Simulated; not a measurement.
ZrSnO₄ on the sites of monoclinic HfO2 (relaxed group P2_1), relaxed with r2SCAN. It is monoclinic, P2_1 (No. 4); conventional cell a = 5.157 Å, b = 5.009 Å, c = 5.548 Å, β = 94.3°, 11.91 Å³ an atom. Around Zr lie 7 O at 2.02–2.56 Å; around Sn lie 6 O at 2.02–2.12 Å; around O lie 2 Zr at 2.05–2.06 Å and 1 Sn at 2.12 Å; around O lie 2 Sn at 2.05–2.11 Å and 2 Zr at 2.44–2.56 Å; around O lie 2 Sn at 2.02–2.08 Å and 1 Zr at 2.21 Å; around O lie 2 Zr at 2.02–2.07 Å and 1 Sn at 2.11 Å.

```cif
data_structure
_symmetry_space_group_name_H-M 'P2_1'
_symmetry_Int_Tables_number 4
_cell_length_a 5.1575
_cell_length_b 5.0091
_cell_length_c 5.5484
_cell_angle_alpha 90.000
_cell_angle_beta 94.251
_cell_angle_gamma 90.000
_cell_volume 142.94
loop_
_atom_site_label
_atom_site_type_symbol
_atom_site_symmetry_multiplicity
_atom_site_Wyckoff_symbol
_atom_site_fract_x
_atom_site_fract_y
_atom_site_fract_z
_atom_site_occupancy
Zr1 Zr 2 a 0.26492 0.47080 0.46698 1
Sn1 Sn 2 a 0.74806 0.50557 0.06166 1
O1 O 2 a 0.42209 0.78272 0.66711 1
O2 O 2 a 0.54127 0.26317 0.82107 1
O3 O 2 a 0.07515 0.27222 0.14544 1
O4 O 2 a 0.94723 0.70552 0.35555 1
```

4 runs of a plane-wave code on this cell differ in the functional (and in the settings that go with it). Levels are in eV from each run's valence top; v1 is the last filled band, c1 the first empty one.

Run A, mean stress 0.0 GPa (compression positive):
```tsv
point	v2	v1	c1	c2
Γ	-0.05	-0.03	3.78	5.22
Z	-0.07	-0.07	4.88	4.88
D	-0.36	-0.36	5.47	5.47
B	-0.17	-0.13	4.78	5.52
A	-0.40	-0.12	5.17	5.17
E	-0.47	-0.47	5.19	5.19
```

Run B, mean stress +5.7 GPa (compression positive):
```tsv
point	v2	v1	c1	c2
Γ	-0.05	-0.04	3.16	4.64
Z	-0.07	-0.07	4.27	4.27
D	-0.37	-0.37	4.88	4.88
B	-0.16	-0.13	4.17	4.95
A	-0.40	-0.12	4.60	4.62
E	-0.46	-0.46	4.66	4.66
```

Run C, mean stress -2.0 GPa (compression positive):
```tsv
point	v2	v1	c1	c2
Γ	-0.05	-0.03	4.81	6.38
Z	-0.07	-0.07	5.99	5.99
D	-0.34	-0.34	6.66	6.66
B	-0.16	-0.11	5.89	6.73
A	-0.38	-0.15	6.33	6.34
E	-0.52	-0.52	6.36	6.36
```

Run D, mean stress -2.0 GPa (compression positive):
```tsv
point	v2	v1	c1	c2
Γ	-0.05	-0.02	5.55	7.16
Z	-0.07	-0.07	6.75	6.75
D	-0.33	-0.33	7.43	7.43
B	-0.15	-0.11	6.66	7.51
A	-0.37	-0.15	7.11	7.11
E	-0.52	-0.52	7.13	7.13
```

**Question.** Match the runs to PBE, r2SCAN, HSE06, PBE0.

**Answer.** A is r2SCAN, B is PBE, C is HSE06, D is PBE0. In order of the gap: PBE 3.16, r2SCAN 3.78, HSE06 4.81, PBE0 5.55 eV. The stress vanishes for r2SCAN, which relaxed the cell.

No spin polarisation. The prototype was imposed, so other structures may be more stable.

Spin-orbit coupling is left out, which matters wherever the heavy atoms make up the band edges.

The program warns that its thresholds are loose for a hybrid's stress.

The meshes of the hybrids are coarse, so their gaps aren't converged to the digits shown.

Wall times with 12 atoms in the input: r2SCAN single point, 5.6 s; PBE band structure, 10 s; r2SCAN relaxation, 20 s; PBE relaxation, 49 s; PBE0 single point, 78 s; HSE06 single point, 91 s. They ran on one NVIDIA H100 GPU, with 2 threads of AMD EPYC 7R13 (Zen 3). This isn't a like-for-like benchmark. The hosts were shared with other jobs. The program was a development build.
